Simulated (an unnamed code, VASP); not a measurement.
## MoS2: VASP beside the unnamed code

```
S Mo
1.0
     3.12517    0.00000    0.00000
    -1.56259    2.70648    0.00000
     0.00000    0.00000   25.08268
S Mo
2 1
Direct
  0.66667 0.33333 0.55836
  0.66667 0.33333 0.68644
  0.33333 0.66667 0.62454
```

Alike in both runs: task single point; functional PBEsol; dispersion D4; k mesh 12 × 12 × 1; occupations gaussian, width 0.04 eV; no spin polarisation.

```csv
,VASP,unnamed code
version,VASP 6.6.1,unnamed code
potentials or method,"VASP PAW PBE potentials, release 64 (S, Mo_sv)","scalar-relativistic, plane waves, PAW"
plane-wave cutoff (eV),520,420
valence electrons in the cell,26,26
```

VASP gave:

```
gap on the k mesh at the Fermi level (eV) : 1.73
least direct gap on the mesh (eV)         : 1.94
rms of the force components (eV/Å)        : 0.726
```

**Question.** Which values does the unnamed code return?

**Answer.** gap on the k mesh at the Fermi level (eV): 1.73; least direct gap on the mesh (eV): 1.94; rms of the force components (eV/Å): 0.725.

The functional is the same, so the differences come from potentials, cutoffs and numerics. The unnamed code warned: «pseudo_functional_mismatch».

Caveats: the PAW data sets were made with another functional, which shifts forces and pressure a little (VASP). As with any semilocal functional, this PBEsol gap is likely too small.

How long it took:

|  | VASP | unnamed code |
| --- | --- | --- |
| wall time | not given | 3.3 s |
| run on | 1 core | 4 threads |
| processor | Intel Xeon Platinum 8375C (Ice Lake) | Arm Neoverse V1 |
| launch command | `mpirun -np 1 vasp_std > vasp.out` | `dft run input.yaml --threads 4 --pin off --max-ram 10240MiB --backend cpu --events-out ev --progress --plain --runs-dir out` |

Each run was timed once on a shared host, so it is rough. A run may also have computed things that aren't shown. The unnamed code was a development build.
